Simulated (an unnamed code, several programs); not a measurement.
Ba3MgTe4, ordered on the rocksalt lattice (Pm-3m) with 8 atoms a cell, relaxed with r2SCAN in the unnamed code (plane waves, PAW): space group Pm-3m (No. 221), cubic; conventional cell a = 6.879 Å, 40.70 Å³ an atom. Around Mg lie 6 Te at 3.44 Å; around Te lie 6 Ba at 3.44 Å; around Ba lie 6 Te at 3.44 Å; around Te lie 2 Mg at 3.44 Å and 4 Ba at 3.44 Å. The cell was then scaled with its shape and fractional coordinates held. Computed, not measured; no magnetism was allowed, and whether the structure is a known phase isn't checked.

| V (Å³/atom) | E (meV/atom) |
| --- | --- |
| 38.256 | 16.80 |
| 39.477 | 4.04 |
| 40.698 | 0.00 |
| 43.140 | 13.10 |

(1) Pass a cubic E = c₀ + c₁u + c₂u² + c₃u³, with u = V − 40.393 Å³, through these points.

(2) Where is the minimum, and what bulk modulus follows?

(3) Predict the energy and the pressure at the withheld volume, 41.919 Å³.

Answers

(1) c₀ = 0.26, c₁ = -1.639, c₂ = 2.611, c₃ = -0.1140 (meV and Å³).

(2) dE/du = 0 at u = +0.321, so V₀ = 40.71 Å³. B = V₀ d²E/dV² = 40.71 × (2c₂ + 6c₃u) = 40.71 × 5.003 = 204 meV/Å³, and 1 meV/Å³ is 0.16022 GPa: 33 GPa. A third-order Birch-Murnaghan fit to all five points gives 40.72 Å³ and 32 GPa.

(3) With u = +1.526: E ≈ 3.43 meV and P = −dE/dV ≈ -0.89 GPa. The run gives 3.39 meV and, from its stress, -0.88 GPa.

Time and hardware: 5 of the runs behind this (r2SCAN single point; inputs of 8 atoms) took 16 to 20 s of wall time each (median 19 s), on 2 threads of Arm Neoverse V1. Launch command: `dft run input.yaml --threads 2 --pin off --max-ram 3686MiB --backend cpu --events-out ev --progress --plain --runs-dir out`. The hosts were shared, so the times are rough. The unnamed code was a development build.
